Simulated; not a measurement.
Theory: DFT PBE, scalar-relativistic, plane waves, PAW. All cells share a 420 eV cutoff and Γ-centred k meshes spaced about 0.3 Å⁻¹ or finer (0.25 for metals, 2π included). No spin polarisation.

All energies are static (0 K, no zero-point motion).

Two forms of SiMo5 were relaxed alike.

A. Space group P4/mmm (No. 123), tetragonal, a = 3.177 Å, c = 9.047 Å. Si is surrounded by 8 Mo at 2.66 Å, 2 Mo at 2.97 Å and 4 Si at 3.18 Å; around Mo on a site of symmetry 4mm lie 8 Mo at 2.72–2.73 Å, 1 Si at 2.97 Å and 5 Mo at 3.11–3.18 Å; Mo on a second site of symmetry 4mm has 4 Si at 2.66 Å, 5 Mo at 2.72–2.86 Å and 5 Mo at 3.09–3.18 Å; Mo on a site of symmetry 4/mmm has 8 Mo at 2.73 Å and 6 Mo at 3.09–3.18 Å.

B. Space group Cmmm (No. 65), orthorhombic, a = 3.195 Å, b = 4.475 Å, c = 12.875 Å. Si is surrounded by 4 Mo at 2.56 Å, 4 Si at 2.75 Å, 4 Mo at 3.00 Å and 2 Si at 3.20 Å; around Mo on a site of symmetry mm2 lie 8 Mo at 2.73–2.75 Å and 6 Mo at 3.15–3.20 Å; around Mo on a second site of symmetry mm2 lie 2 Si at 2.56 Å, 6 Mo at 2.74–2.75 Å, 2 Si at 3.00 Å and 4 Mo at 3.15–3.20 Å; Mo on a site of symmetry mmm is surrounded by 8 Mo at 2.73–2.75 Å and 6 Mo at 3.15–3.20 Å.

**Question.** Which arrangement of the elements on these sites is preferred, and by what margin?

**Answer.** A is lower, by 38 meV/atom. The two share one framework of sites and differ in which element sits where. A has Si and Mo ordered on bcc sites, space group P4/mmm (No. 123), 15.2 Å³/atom and no gap on its mesh; B has Si and Mo ordered on bcc sites, space group Cmmm (No. 65), 15.3 Å³/atom and no gap. Counting Mo atoms around Si (those within 1.25 times the shortest such distance or 1.15 times the sum of covalent radii; a plus sign parts nearer from farther groups), A has Si 8+2 and B has Si 4+4. Both come from trial cells of a structure search, whose lowest cell (P-3m1, 15.2 Å³/atom) lies 29 meV/atom below the lower of the two.

Trial moments fell under 0.15 μB along the way in P4/mmm and Cmmm; another start might hold them. Cells relaxed within their symmetry can be saddle points.

Wall time of the runs with 6 atoms in the input, where recorded: PBE single point (2 runs), 17 to 25 s each; PBE cell relaxation (3 runs), 71 s to 2.5 min each. They ran on one thread of Intel Xeon at 2.7 GHz. Launch command: `dft run input.yaml --threads 1 --pin off --max-ram 2560MiB --backend cpu --events-out ev --progress --plain --runs-dir out`. Each time covers all that its run computed. The hosts were shared, so the times are rough. The program was a development build.
